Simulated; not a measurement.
The calculation used DFT PBE, scalar-relativistic, plane waves, PAW. All cells share a 420 eV cutoff and Γ-centred k meshes spaced at most about 0.3 Å⁻¹ (about 0.25 or finer for metals, 2π included). No spin polarisation.

Temperature and zero-point effects are left out.

Problem. Order these relaxed structures of NaTi2O2 by energy, lowest first, with the energy over the lowest of them.
A.

```
Na Ti O
1.0
     3.54587    0.00000    0.00000
     0.00000    3.54587    0.00000
     0.00000    0.00000    5.82081
Na Ti O
1 2 2
Direct
  0.00000 0.00000 0.00000
  0.50000 0.50000 0.68907
  0.50000 0.50000 0.31093
  0.50000 0.00000 0.50000
  0.00000 0.50000 0.50000
```

B.

```
Na Ti O
1.0
     2.99163    0.00000    0.00000
    -1.49582    2.59083    0.00000
     0.00000    0.00000    7.89762
Na Ti O
1 2 2
Direct
  0.00000 0.00000 0.00000
  0.66667 0.33333 0.34952
  0.33333 0.66667 0.65048
  0.66667 0.33333 0.79397
  0.33333 0.66667 0.20603
```

Solution. B (0 meV/atom), A (719 meV/atom). Forms: B P-3m1; A P4/mmm. Counting O atoms around Na and Ti (those within 1.25 times the shortest such distance or 1.15 times the sum of covalent radii, 1.27 where that leaves under three; the shortest distance is added where it exceeds 1.18 times the sum of covalent radii): B has Na 6, Ti 3; A has Na 8 from 3.4 Å, Ti 4. Both come from invented guesses.

In P-3m1, P4/mmm an odd number of electrons in the primitive cell allows no gap without spin; a larger cell or a magnetic state could open one. Cells relaxed within their symmetry can be saddle points. Some types were kept out of the candidates beforehand, so the set may lack a known form.
